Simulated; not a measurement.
All numbers below come from DFT PBE, scalar-relativistic, plane waves, PAW. All cells share a 420 eV cutoff and Γ-centred k meshes spaced at most about 0.3 Å⁻¹ (about 0.25 or finer for metals, 2π included). No spin polarisation in the final relaxations.

Temperature and zero-point effects are left out. All come from trial cells, and lower structures may exist.

Task: These unrelaxed guesses for TiGa₄Se are each relaxed within their symmetry. Order them by the energy at which they end, lowest first.
A.

```cif
data_structure
_symmetry_space_group_name_H-M 'F-43m'
_symmetry_Int_Tables_number 216
_cell_length_a 7.7630
_cell_length_b 7.7630
_cell_length_c 7.7630
_cell_angle_alpha 90.000
_cell_angle_beta 90.000
_cell_angle_gamma 90.000
_cell_volume 467.83
loop_
_atom_site_label
_atom_site_type_symbol
_atom_site_symmetry_multiplicity
_atom_site_Wyckoff_symbol
_atom_site_fract_x
_atom_site_fract_y
_atom_site_fract_z
_atom_site_occupancy
Ti1 Ti 4 a 0.00000 0.00000 0.00000 1
Ga1 Ga 16 e 0.62635 0.12635 0.87365 1
Se1 Se 4 d 0.25000 0.25000 0.75000 1
```

B.

```cif
data_structure
_symmetry_space_group_name_H-M 'P4/mmm'
_symmetry_Int_Tables_number 123
_cell_length_a 4.0600
_cell_length_b 4.0600
_cell_length_c 6.7531
_cell_angle_alpha 90.000
_cell_angle_beta 90.000
_cell_angle_gamma 90.000
_cell_volume 111.32
loop_
_atom_site_label
_atom_site_type_symbol
_atom_site_symmetry_multiplicity
_atom_site_Wyckoff_symbol
_atom_site_fract_x
_atom_site_fract_y
_atom_site_fract_z
_atom_site_occupancy
Ti1 Ti 1 a 0.00000 0.00000 0.00000 1
Ga1 Ga 4 i 0.50000 0.00000 0.69755 1
Se1 Se 1 d 0.50000 0.50000 0.50000 1
```

Result: B (ends in P4/mmm, 0 meV/atom), A (ends in F-43m, 142 meV/atom).

Cells relaxed within their symmetry can be saddle points. Some candidate types were left out of the draw beforehand, so a known form may be missing.

Cost: of two of the runs behind this (PBE cell relaxation; inputs of 6 atoms), the shorter took 2.3 min of wall time and the longer 5.2 min, on one thread of Arm Neoverse N1. Launch command: `dft run input.yaml --threads 1 --pin off --max-ram 2560MiB --backend cpu --events-out ev --progress --plain --runs-dir out`. The hosts were shared with other jobs. The program was a development build.
